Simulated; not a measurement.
What settings do to one calculation: (110) slab of zincblende BAs, 11.8 Å thick as cut, bare faces

unnamed code (PAW, plane waves), atoms fixed. The base input:

```yaml
crystal:
  lattice:
    - [2.383941, -2.383941, 0.000000]
    - [0.000000, 0.000000, 4.767882]
    - [-17.536182, -17.536182, 0.000000]
  atoms:
    - { symbol: B, position: [0.980579, 0.994886, 0.532646] }
    - { symbol: B, position: [0.019064, 0.971552, 0.263505] }
    - { symbol: B, position: [0.986082, 0.007547, 0.670306] }
    - { symbol: B, position: [0.001543, 0.994144, 0.396373] }
    - { symbol: B, position: [0.513009, 0.500144, 0.738773] }
    - { symbol: B, position: [0.526836, 0.480455, 0.464256] }
    - { symbol: B, position: [0.524495, 0.511354, 0.602499] }
    - { symbol: B, position: [0.478723, 0.476855, 0.329927] }
    - { symbol: As, position: [0.009402, 0.246406, 0.738163] }
    - { symbol: As, position: [0.013116, 0.233826, 0.466310] }
    - { symbol: As, position: [0.016728, 0.230840, 0.605235] }
    - { symbol: As, position: [0.978561, 0.225640, 0.328912] }
    - { symbol: As, position: [0.484917, 0.753912, 0.669264] }
    - { symbol: As, position: [0.483012, 0.762606, 0.397677] }
    - { symbol: As, position: [0.477537, 0.735653, 0.537521] }
    - { symbol: As, position: [0.528193, 0.756262, 0.260391] }
kpoints:
  mp_grid: { grid: [4, 3, 1] }
hamiltonian:
  xc: pbesol
scf:
  occupations: { method: fermi_dirac, width: 0.01 }
output:
  forces: true
  eigenvalues: true
  stress: true
  populations: true
```

Command:

```sh
dft run in.yaml --threads 7 --pin off --max-ram 13300MiB --runs-dir r --events-out ev --progress --plain
```

It converged in 11 iterations and 4.8 s of wall time on 7 threads of a Neoverse-V2 processor, on a host shared with other runs; peak host memory 1.4 GiB; largest force component 2.47 eV/Å, pressure -0.40 GPa. The cutoff was the default, 420 eV. The base isn't a converged reference: it has few k points, and its atoms are unrelaxed. Each run below changes the keys shown and caps the iterations.

```
run                                                             changed     ending  iterations  free energy less the base (meV per atom)  rms change of forces (eV/Å)  change of pressure (GPa)  wall time (s, shared host)
  1         accuracy low (cutoff and grids as in the base), max_iter 50  converged          11                                       0.0                        0.000                      0.00                     3.6 CPU
  2                           xc_grid 3 (2 is the default), max_iter 60  converged          11                                       0.0                        0.000                      0.00                     3.7 CPU
  3                     max_iter 80, k points a 2×2×2 mesh centred on Γ  converged          15                                     227.0                        0.307                      0.94                     2.5 CPU
  4                                initial_magnetization 1, max_iter 80  converged          44                                      -0.8                        0.108                      0.02                      20 CPU
  5         accuracy low (cutoff and grids as in the base), max_iter 90  converged          11                                       0.0                        0.000                      0.00                     3.6 CPU
  6  initial_magnetization 4, xc_grid 1 (2 is the default), max_iter 60  converged          28                                      -0.8                        0.108                      0.02                      13 CPU
```

Q: Which changes leave the result alone, and which of the same physical model moves the forces most?

A: The forces move by under 0.002 eV/Å in runs 1, 2, 5. Run 3 (max_iter 80, k points a 2×2×2 mesh centred on Γ) moves them most among the runs with the same functional, charge and dispersion term, by 0.307 eV/Å.
